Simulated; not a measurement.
The calculation used DFT PBE, scalar-relativistic, plane waves, PAW. Cutoff 420 eV, Γ-centred meshes of about 0.25 Å⁻¹ or finer for metals and 0.3 Å⁻¹ for insulators (2π included), Gaussian smearing. No spin polarisation.

Temperature and zero-point effects are left out.

Two forms of Yb₂TiZnC₂ were relaxed alike.

1. Space group P-3m1 (No. 164), trigonal, a = 3.276 Å, c = 10.517 Å. Yb is surrounded by 3 C at 2.36 Å, 3 Zn at 3.23 Å, 3 Ti at 3.25 Å and 6 Yb at 3.28 Å; Ti is surrounded by 6 C at 2.25 Å, 6 Yb at 3.25 Å and 6 Ti at 3.28 Å; Zn has 6 Yb at 3.23 Å and 6 Zn at 3.28 Å; around C lie 3 Ti at 2.25 Å and 3 Yb at 2.36 Å.

2. Space group P4/mmm (No. 123), tetragonal, a = 4.066 Å, c = 6.588 Å. Around Yb lie 4 C at 2.54 Å, 1 Yb at 3.04 Å, 4 Ti at 3.25 Å, 4 Zn at 3.38 Å, 1 Yb at 3.55 Å and 4 Yb at 4.07 Å; Ti has 4 C at 2.03 Å, 8 Yb at 3.25 Å and 2 Zn at 3.29 Å; around Zn lie 2 Ti at 3.29 Å and 8 Yb at 3.38 Å; C is surrounded by 2 Ti at 2.03 Å and 4 Yb at 2.54 Å.

Problem. Which form is favoured at zero pressure, and by what margin per atom?

Solution. Cell 1 is lower, by 164 meV/atom. Cell 1 has space group P-3m1 (No. 164), 16.3 Å³/atom and no gap on its mesh; cell 2 has space group P4/mmm (No. 123), 18.2 Å³/atom and no gap. Counting C atoms around Ti, Yb and Zn (those within 1.25 times the shortest such distance or 1.15 times the sum of covalent radii; a plus sign parts nearer from farther groups; the shortest distance is added where it is long for a bond), cell 1 has Yb 3, Ti 6, Zn 6+6 from 4.5 Å and cell 2 has Yb 4, Ti 4, Zn 8 from 3.9 Å. The denser one is the lower, and pressure would at first widen the difference. Both come from trial cells of a structure search.

The 4f shell of Yb is treated without a Hubbard U. Trial moments fell under 0.15 μB along the way in P-3m1 and P4/mmm; another start might hold them. Cell 1 has imaginary phonons (to 29i cm⁻¹ on its k mesh, which matters in a metal), so it may be a saddle point. A kick in its own cell came back all the same. Other cells relaxed within their symmetry can be saddle points.

Wall-clock times, where recorded: PBE single point (2 runs, 6 atoms), 66 s to 1.8 min each on one thread; PBE cell relaxation (2 runs, 6 atoms), 4.1 to 4.3 min each on one thread; PBE phonon run, 46 min on 3 threads. They ran on Arm Neoverse N1. Launch command of the longest: `dft run input.yaml --threads 3 --pin off --max-ram 7680MiB --backend cpu --events-out ev --progress --plain --runs-dir out`. Each time covers all that its run computed. The hosts were shared, so the times are rough. The program was a development build.
